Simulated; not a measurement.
The calculation used DFT PBE, scalar-relativistic, plane waves, PAW. Cutoff 420 eV, Γ-centred meshes of about 0.25 Å⁻¹ or finer for metals and 0.3 Å⁻¹ for insulators (2π included), Gaussian smearing. No spin polarisation.

Structures of SnW6, relaxed with PBE:

A.

```cif
data_structure
_symmetry_space_group_name_H-M 'I4/mcm'
_symmetry_Int_Tables_number 140
_cell_length_a 10.0164
_cell_length_b 10.0164
_cell_length_c 4.9411
_cell_angle_alpha 90.000
_cell_angle_beta 90.000
_cell_angle_gamma 90.000
_cell_volume 495.73
loop_
_atom_site_label
_atom_site_type_symbol
_atom_site_symmetry_multiplicity
_atom_site_Wyckoff_symbol
_atom_site_fract_x
_atom_site_fract_y
_atom_site_fract_z
_atom_site_occupancy
Sn1 Sn 4 a 0.00000 0.00000 0.75000 1
W1 W 8 h 0.10355 0.39645 0.00000 1
W2 W 16 k 0.09962 0.22875 0.50000 1
```

B.

```cif
data_structure
_symmetry_space_group_name_H-M 'P4/nmm:1'
_symmetry_Int_Tables_number 129
_cell_length_a 3.1921
_cell_length_b 3.1921
_cell_length_c 24.0905
_cell_angle_alpha 90.000
_cell_angle_beta 90.000
_cell_angle_gamma 90.000
_cell_volume 245.47
loop_
_atom_site_label
_atom_site_type_symbol
_atom_site_symmetry_multiplicity
_atom_site_Wyckoff_symbol
_atom_site_fract_x
_atom_site_fract_y
_atom_site_fract_z
_atom_site_occupancy
Sn1 Sn 2 c 0.00000 0.50000 0.94089 1
W1 W 2 c 0.00000 0.50000 0.14160 1
W2 W 2 c 0.50000 0.00000 0.20278 1
W3 W 2 c 0.50000 0.00000 0.33486 1
W4 W 2 c 0.00000 0.50000 0.40105 1
W5 W 2 c 0.00000 0.50000 0.53290 1
W6 W 2 c 0.50000 0.00000 0.73017 1
```

With PBE the energies per atom relative to A are: B −739 meV.

Task: What do the differences become with r2SCAN (500 eV) at these PBE geometries?

Result: The order stays B < A.

```json
{"cell": "A", "group": "I4/mcm", "coarse PBE screen (meV/atom, to 10)": "0", "PBE, fine mesh (meV/atom)": "0", "r2SCAN at the PBE cell (meV/atom)": "0", "r2SCAN pressure (GPa)": "-4.1", "gap PBE (eV)": "0.00", "gap r2SCAN (eV)": "0.00"}
{"cell": "B", "group": "P4/nmm", "coarse PBE screen (meV/atom, to 10)": "-740", "PBE, fine mesh (meV/atom)": "-739", "r2SCAN at the PBE cell (meV/atom)": "-767", "r2SCAN pressure (GPa)": "-3.8", "gap PBE (eV)": "0.00", "gap r2SCAN (eV)": "0.00"}
```

Energies count from A, gaps are read on the mesh, and pressure is positive in compression.

Even the lowest cell shown lies +0.12 eV/atom against the elements' standard structures at this level. Spin–orbit coupling, which can matter for W, is left out. Cells relaxed within their symmetry can be saddle points.

Wall-clock times with 14 atoms in the input, where recorded: r2SCAN single point (2 runs), 2.7 to 3.9 min each; PBE cell relaxation (2 runs), 8.8 to 11 min each. They ran on one thread of Arm Neoverse V1. Launch command: `dft run input.yaml --threads 1 --pin off --max-ram 2560MiB --backend cpu --events-out ev --progress --plain --runs-dir out`. The times give a sense of scale, and aren't a controlled comparison. The hosts were shared, and the program was a development build.
